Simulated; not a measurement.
Method: DFT PBE, scalar-relativistic, plane waves, PAW. Cutoff 420 eV, Γ-centred meshes of about 0.25 Å⁻¹ or finer for metals and 0.3 Å⁻¹ for insulators (2π included), Gaussian smearing. No spin polarisation.

All energies are static (0 K, no zero-point motion).

Two forms of Mg2ZnS3 were relaxed alike.

A.

```yaml
crystal:
  lattice:
    - [1.88826, 1.09019, 9.30730]
    - [-1.88826, 1.09019, 9.30730]
    - [0.00000, -2.18038, 9.30730]
  atoms:
    - { symbol: Mg, position: [0.60434, 0.60434, 0.60434] }
    - { symbol: Mg, position: [0.82883, 0.82883, 0.82883] }
    - { symbol: Zn, position: [0.37444, 0.37444, 0.37444] }
    - { symbol: S, position: [0.00203, 0.00203, 0.00203] }
    - { symbol: S, position: [0.45441, 0.45441, 0.45441] }
    - { symbol: S, position: [0.22584, 0.22584, 0.22584] }
```

B.

```yaml
crystal:
  lattice:
    - [-1.98320, 5.95784, 2.80688]
    - [1.98320, -5.95784, 2.80688]
    - [1.98320, 5.95784, -2.80688]
  atoms:
    - { symbol: Mg, position: [0.33470, 0.99974, 0.33497] }
    - { symbol: Mg, position: [0.66477, 0.99974, 0.66504] }
    - { symbol: Zn, position: [0.00102, 0.00102, 0.00000] }
    - { symbol: S, position: [0.76475, 0.26475, 0.50000] }
    - { symbol: S, position: [0.07979, 0.24238, 0.83741] }
    - { symbol: S, position: [0.40497, 0.24238, 0.16259] }
```

Question: Which form is favoured at zero pressure, and by what margin per atom?

Answer: B is lower, by 65 meV/atom. A has space group R3m (No. 160), 19.2 Å³/atom and a gap of 2.06 eV on its mesh; B has Mg and Zn ordered on zinc blende sites, space group Imm2 (No. 44), 22.1 Å³/atom and a gap of 2.85 eV. Counting S atoms around Mg and Zn (those within 1.25 times the shortest such distance or 1.15 times the sum of covalent radii, 1.27 where that leaves under three; a plus sign parts nearer from farther groups), A has Mg 3+3, Zn 1+3 and B has Mg 4, Zn 4. The lower one is the more open, so pressure narrows the difference. Both come from trial cells of a structure search.

Kohn–Sham gaps at this level usually fall short of measured ones. With atoms moved at random, A ended within 5 meV/atom of its own energy, in a cell of lower symmetry. With atoms moved at random, B came back.

Run times: of two of the runs behind this (PBE cell relaxation; inputs of 6 atoms), the shorter took 76 s of wall time and the longer 3.4 min, on one thread of Intel Xeon Platinum 8375C (Ice Lake). Launch command: `dft run input.yaml --threads 1 --pin off --max-ram 2560MiB --backend cpu --events-out ev --progress --plain --runs-dir out`. The hosts were shared with other jobs. The program was a development build.
